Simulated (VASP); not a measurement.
Write the native input for VASP 6.6.1 that does the following.

- Task: single point
- Functional: PBE
- Dispersion: D3(BJ)
- Potentials or basis: VASP PAW PBE potentials, release 64 (Ga_d, N)
- Cutoff: 520 eV
- k mesh: 9 × 9 × 1
- Occupations: gaussian, width 0.1 eV
- Spin: no spin polarisation
- Dipole correction: yes
- Further INCAR settings: ALGO = Normal; EDIFF = 1e-06; NBANDS = 16

The structure of GaN lies in POSCAR:

```
GaN
1.0
    3.2753186105      0.0000000000      0.0000000000
   -1.6376593052      2.8365091221      0.0000000000
    0.0000000000      0.0000000000     28.0000000000
Ga N
1 1
Direct
    0.3333333333      0.6666666667      0.5068928571
    0.6666666667      0.3333333333      0.4931071429
```

The cell was built by a generator and needn't be a form met in nature.

These files were run (other wordings do the same):

INCAR

```
SYSTEM = GaN
PREC = Accurate
ENCUT = 520
EDIFF = 1E-6
ISMEAR = 0
SIGMA = 0.1
LREAL = .False.
LASPH = .True.
NELM = 80
ALGO = Normal
ISIF = 2
LWAVE = .False.
LCHARG = .True.
LDIPOL = .True.
IDIPOL = 3
DIPOL = 0.5 0.5 0.500
GGA = PE
IVDW = 12
LELF = .True.
LVHAR = .True.
LVACPOTAV = .True.
NBANDS = 16
```

KPOINTS

```
Automatic mesh
0
Gamma
  9 9 1
  0 0 0
```

Potentials or basis: VASP PAW PBE potentials, release 64 (Ga_d, N).

Launch:

```console
$ cat potpaw_PBE.64/Ga_d/POTCAR potpaw_PBE.64/N/POTCAR > POTCAR
$ mpirun -np 1 vasp_std > vasp.out
```

Results of the run:

```yaml
Largest_force: 1.582 eV/Å
Band_gap_on_the_k_mesh: 1.77 eV, indirect (least direct gap 1.90 eV)
Dispersion_energy_per_atom: -0.084 eV
Ionisation_potential_of_the_upper_face: 4.59 eV
```

Wall time 110 s on 1 thread of Intel(R) Xeon(R) Platinum 8488C (Sapphire Rapids), on a shared host, peak memory 0.34 GiB.
